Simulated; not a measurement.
The calculation used DFT PBE+D3(BJ), scalar-relativistic, plane waves, PAW. Settings: cutoff 420 eV, Γ-centred meshes spaced at most about 0.3 Å⁻¹, and about 0.25 Å⁻¹ or finer for metals (2π included), Gaussian smearing. Cells run with spin keep no moment; the others have no spin polarisation.

Each guess is relaxed in cell and atoms at zero pressure, on a coarse mesh first where it starts far from rest and then on a converged one. The steps can't lower the symmetry of the start, but it can rise. Energies are static (0 K, no zero-point motion).

Two unrelaxed guesses for H₄SO:

Guess 1.

```
CELL_PARAMETERS angstrom
3.10604 0.00000 0.00000
0.00000 3.10604 0.00000
0.00000 0.00000 5.34336
ATOMIC_POSITIONS crystal
H 0.50000 0.50000 0.78163
H 0.50000 0.50000 0.21837
H 0.50000 0.00000 0.50000
H 0.00000 0.50000 0.50000
S 0.00000 0.00000 0.00000
O 0.50000 0.50000 0.50000
```

Guess 2.

```
CELL_PARAMETERS angstrom
0.00000 3.11952 3.11952
3.11952 0.00000 3.11952
3.11952 3.11952 0.00000
ATOMIC_POSITIONS crystal
H 0.37211 0.87596 0.87596
H 0.87596 0.37211 0.87596
H 0.87596 0.87596 0.37211
H 0.87596 0.87596 0.87596
S 0.25000 0.25000 0.25000
O 0.50000 0.50000 0.50000
```

Problem. Where do they end, and which end is lower?

Solution. Guess 1 ends lower, by 0.86 eV/atom. Guess 1: P4/mmm at 8.6 Å³/atom → P4/mmm at 7.3 Å³/atom; Guess 2: F-43m at 10.1 Å³/atom → F-43m at 6.3 Å³/atom. The shortest distance is 1.26 Å (H–O) in the end of guess 1 and 1.21 Å (H–H) in the end of guess 2. End of guess 1. Conventional cell: a = 2.518 Å, c = 6.891 Å. H on a site of symmetry 4mm has 1 H at 1.71 Å and 4 S at 1.97 Å; S has 8 H at 1.97 Å and 4 S at 2.52 Å; O is surrounded by 4 H at 1.26 Å; 1 more site not described. End of guess 2. Conventional cell: a = 5.338 Å. H has 3 H at 1.21 Å, 3 O at 2.18 Å and 3 S at 2.32 Å (long against the sum of covalent radii); S has 4 O at 2.31 Å and 12 H at 2.32 Å; O is surrounded by 12 H at 2.18 Å and 4 S at 2.31 Å.

Ends held by symmetry can be saddle points. Neither end is the lowest form computed: that has space group P4/mmm (No. 123) and lies 51 meV/atom below the better end. Even the lowest of the cells shown lies +0.26 eV/atom against the elements. With hydrogen, zero-point motion can shift such differences by 10 meV/atom or more. Some structure types and database cells were kept out of the candidates from the start, so a known form may be missing.
